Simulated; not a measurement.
Theory: DFT PBE, scalar-relativistic, plane waves, PAW. Settings: cutoff 420 eV, Γ-centred meshes spaced at most about 0.3 Å⁻¹, and about 0.25 Å⁻¹ or finer for metals (2π included), Gaussian smearing. Spin is collinear in cells that carry moments; the others ran without spin or lost their moments.

These are static total energies at zero pressure.

Task: Which of these relaxed structures of ZrMn2N2 is the lowest in energy?
A.
(no moments)
```
Zr Mn N
1.0
     4.25070    0.00000    0.00000
    -2.12535    3.68121    0.00000
     0.00000    0.00000    3.53605
Zr Mn N
1 2 2
Direct
  0.00000 0.00000 0.50000
  0.33333 0.66667 0.00000
  0.66667 0.33333 0.00000
  0.33333 0.66667 0.50000
  0.66667 0.33333 0.50000
```

B.
(parallel moments up to 2.1 μB)
```
Zr Mn N
1.0
    -1.54136    1.92930    4.83918
     1.54136   -1.92930    4.83918
     1.54136    1.92930   -4.83918
Zr Mn N
1 2 2
Direct
  0.00000 0.00000 0.00000
  0.69593 0.69593 0.00000
  0.30407 0.30407 0.00000
  0.16609 0.66609 0.50000
  0.83391 0.33391 0.50000
```

C.
(opposed moments near 1.1 μB)
```
Zr Mn N
1.0
     3.00971    0.00000    0.00000
    -1.50485    2.60648    0.00000
     0.00000    0.00000   13.40133
Zr Mn N
2 4 4
Direct
  0.00000 0.00000 0.75000
  0.00000 0.00000 0.25000
  0.33333 0.66667 0.57509
  0.66667 0.33333 0.42491
  0.33333 0.66667 0.07509
  0.66667 0.33333 0.92491
  0.33333 0.66667 0.85844
  0.66667 0.33333 0.14156
  0.33333 0.66667 0.35844
  0.66667 0.33333 0.64156
```

Result: B. The next of these, C, lies 26 meV/atom higher. Forms: B Immm; C P-3m1; A P6/mmm. Counting N atoms around Mn and Zr (those within 1.25 times the shortest such distance or 1.15 times the sum of covalent radii, 1.27 where that leaves under three): B has Zr 4, Mn 4; C has Zr 6, Mn 3; A has Zr 6, Mn 2. All come from invented guesses.

For metals, differences of a few meV/atom aren't resolved. A magnetic state wasn't ruled out in cells without spin, among them P6/mmm. The magnetic state reached may not be the lowest. Cells relaxed within their symmetry can be saddle points. Some structure types and database cells were kept out of the candidates from the start, so a known form may be missing.
